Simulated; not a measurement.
**CrNiP: settings compared**

The input file (plane waves):

```yaml
crystal:
  lattice:
    - [6.02023, 0.0, 0.0]
    - [-3.010115, 5.213675, 0.0]
    - [0.0, 0.0, 3.605034]
  atoms:
    - { symbol: Ni, position: [0.2515, 0.0, 0.0] }
    - { symbol: Ni, position: [0.7485, 0.7485, 0.0] }
    - { symbol: Ni, position: [0.0, 0.2515, 0.0] }
    - { symbol: Cr, position: [0.5729, 0.0, 0.5] }
    - { symbol: Cr, position: [0.4271, 0.4271, 0.5] }
    - { symbol: Cr, position: [0.0, 0.5729, 0.5] }
    - { symbol: P, position: [0.0, 0.0, 0.5] }
    - { symbol: P, position: [0.3333, 0.6667, 0.0] }
    - { symbol: P, position: [0.6667, 0.3333, 0.0] }
  symmetry: { tolerance: 0.0003 }
kpoints:
  mp_grid: { grid: [4, 4, 5], shift: [0, 0, 0] }
magnetization:
  spin_polarized: false
scf:
  occupations: { method: fermi_dirac }
hamiltonian:
  pseudopotentials: { kind: paw }
  xc: r2scan
basis:
  ecutwfc: 500
output:
  forces: true
  stress: true
  eigenvalues: true
```

Launch command:

```bash
dft run input.yaml --threads 1 --pin off --max-ram 2560MiB --backend cpu --events-out ev --progress --plain --runs-dir out
```

Origin of the cell: a known structure type with other elements, at an estimated volume, so it need not be a known compound.

The smearing width isn't typed, so it takes its default of 0.1 eV.

Output of this run (shortened):

```
SCF iter   1: F=—  HF=-29963.728402 eV  Δρ=5.88e-2  dr2=4.04e0  dr2_τ=2.60e-1
SCF iter   2: F=—  HF=-29965.456473 eV  Δρ=2.00e-1  dr2=4.46e1  dr2_τ=5.15e-1  recentre
SCF iter   3: F=—  HF=-29963.746319 eV  Δρ=2.12e-2  dr2=5.19e-1  dr2_τ=4.79e-3
SCF iter   4: F=—  HF=-29963.734222 eV  Δρ=1.56e-2  dr2=2.00e-1  dr2_τ=2.38e-3
SCF iter   5: F=—  HF=-29963.742821 eV  Δρ=2.06e-2  dr2=4.29e-1  dr2_τ=4.25e-3
[… 2 lines left out …]
SCF iter   8: F=—  HF=-29963.724813 eV  Δρ=4.27e-4  dr2=1.88e-4  dr2_τ=2.00e-6
SCF iter   9: F=—  HF=-29963.724784 eV  Δρ=1.25e-4  dr2=1.49e-5  dr2_τ=2.11e-7
SCF iter  10: F=—  HF=-29963.724789 eV  Δρ=4.47e-5  dr2=2.10e-6  dr2_τ=3.24e-8
SCF iter  11: F=—  HF=-29963.724789 eV  Δρ=1.43e-5  dr2=2.33e-7  dr2_τ=5.55e-9
SCF iter  12: F=-29963.724789 eV  HF=-29963.724789 eV  Δρ=8.69e-6  dr2=5.38e-8  dr2_τ=6.52e-10
SCF 1 converged in 12 iterations: F = -29963.724789 eV  dr2 = 5.38e-8
SCF converged after 12 iterations
Free energy (F): -29963.724789 eV
Harris-Foulkes:  -29963.724789 eV  (|F-HF|=4.77e-8)
Internal energy: -29963.385879 eV  (E = F + TS)
E sigma→0 (E₀):  -29963.555334 eV
Entropy (-TS):   -0.338909 eV (-37.657 meV/atom)
Fermi energy:    15.577892 eV
--- Per-component energies (eV) ---
  E_band       = -1599.113351
  E_kinetic    = 2091.526120
  E_local      = -17052.362645  (includes V_loc(G=0)·N_el)
  E_nonlocal   = 2262.562883
  E_hartree    = 7317.879816
  E_xc         = -823.195436
  E_vxc        = -1145.775846  (∫ρ·V_xc dr)
  E_paw        = -10276.306150  (= ΣΔE_a)
  E_vpaw       = -2463.545114  (= ΣTr[D̂ρ^β])
  E_aug_tail   = 0.001344  (compensation charges beyond the density's cutoff)
  E_vtau       = 72.755632  (kinetic-family band-sum trace: ∫τ·v_τ [+ j·A + Jᵃ·Aᵃ] dr)
  E_ewald      = -13481.502097
  E_core_change = -1.989714  (= ΣΔE_core)
  E_smearing   = -0.338909  (= −TS)
  Σ components = -29963.724789   (vs F -29963.724789, Δ=0.00e0)
--- Forces (eV/Å), atoms counted from 1 ---
  atom   1  Ni     0.073573     0.000000     0.000000
[… 3 lines left out …]
  atom   5  Cr    -0.451716    -0.782394     0.000000
  atom   6  Cr    -0.451716     0.782394     0.000000
  atom   7  P      0.000000     0.000000     0.000000
  atom   8  P      0.000000     0.000000     0.000000
  atom   9  P      0.000000    -0.000000     0.000000
  max |Σ_I F_I| component: 3.34e-16 eV/Å
--- Stress (GPa, compression-positive) ---
      -27.303338       0.000000       0.000000
        0.000000     -27.303338       0.000000
        0.000000       0.000000     -21.089836
  P = ⅓ Tr σ = -25.2322 GPa (-252.322 kbar)
```

The same input was run again with these changes:

1. `scf.convergence.dr2_threshold` default → 1.0e-09; `scf.occupations.method` fermi_dirac → methfessel_paxton; `scf.occupations.width` default → 0.025
2. `scf.occupations.method` fermi_dirac → gaussian; `scf.occupations.width` default → 0.001
3. `total_charge` default → -1
4. `scf.occupations` { method: fermi_dirac } → { method: gaussian, width: 5.0 }; `scf.max_iter` default → 60

```
 run        end  SCF iterations  P (GPa)  max force component (eV/Å)  moment (μB)  ΔE(σ→0) (meV/atom)
base  converged              12   -25.23                       0.903            –                   0
   1  converged              15   -25.55                       0.875            –                0.28
   2  converged              12   -25.55                       0.875            –                0.31
   3  converged              12        –                       0.935            –                   –
   4  converged              11    32.76                       0.514            –             -691.06
```

Energies are compared only where functional, datasets, charge and starting cell are the same.

Not properties of the system: run 4 (a smearing of electronvolts).

Caveats of the base run: no spin polarisation, so a magnetic state may lie lower; the given cell is far from equilibrium, with atoms too close or a volume far off; the k mesh is coarse if the cell is a metal.

Run 3: charged cell with a uniform background, whose pressure depends on convention.
Run 4: wide smearing.

The base run ran for 28 s on 1 thread of Arm Neoverse V1, with other jobs on the host, peak memory 0.59 GiB, from the program's own first density.
